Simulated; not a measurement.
# Formation energy of rocksalt-structured LaSb

Method: PBE, scalar-relativistic; no spin polarisation; PAW, 420 eV, Γ-centred 10×10×10 mesh, 0.05 eV Gaussian smearing. The datasets are the program's generated set soft_2.

The start was a prototype's sites filled with these elements; the Crystallography Open Database holds the compound in this structure.

The structure is cubic, space group Fm-3m (No. 225). Conventional cell: a = 6.549 Å, b = 6.549 Å, c = 6.549 Å, α = 90.00°, β = 90.00°, γ = 90.00°. Around La (site symmetry m-3m) lie 6 Sb at 3.27 Å. Sb (site symmetry m-3m) has 6 La at 3.27 Å as nearest neighbours. (Neighbours are counted to 15 % beyond the shortest distance.)

The elements were computed in their standard states with the same datasets, cutoff and functional. Total energies depend on the potentials used, so only differences within one code and one set of settings carry meaning.

Energy of the relaxed cell (2 atoms, smearing extrapolated to zero): -12737.137 eV. Elements, in eV/atom: La -6250.096, Sb -6484.489.

Problem. What is the formation energy?

Solution. [-12737.137 − (1 × -6250.096 + 1 × -6484.489)] / 2 = -1.28 eV/atom, or -123 kJ per mole of atoms.

The value is for 0 K, without zero-point energy. A negative value shows stability against the elements alone, not against other compounds or structures.

Bader charges against formal ones: La +1.49 (+3), Sb −1.49 (−3). The cations give up 50 % of the formal charge; Bader charges stay under formal ones because the anions' density reaches into the cations' basins, the more so the higher the formal charge and the softer the anion.

Formal charges La³⁺, Sb³⁻ balance and leave closed shells on every ion, yet the run finds no gap: the anions' valence bands overlap the cations' empty bands by 0.4 eV on the mesh. Semilocal functionals make gaps too small, by up to about 1 eV in such compounds, so the real crystal may have a narrow gap or be a semimetal.

Scalar-relativistic only: spin–orbit splittings of the heavy atoms' levels are missing.

Time and hardware: the PBE single point behind this (2 atoms in its input) took 20 s of wall time on 2 threads of Arm Neoverse N1, with a peak memory of 0.41 GiB. Launch command: `dft run input.yaml --threads 2 --pin off --max-ram 3072MiB --backend cpu --events-out ev --progress --plain --runs-dir out`. The host was shared, so the time is rough. The program was a development build.
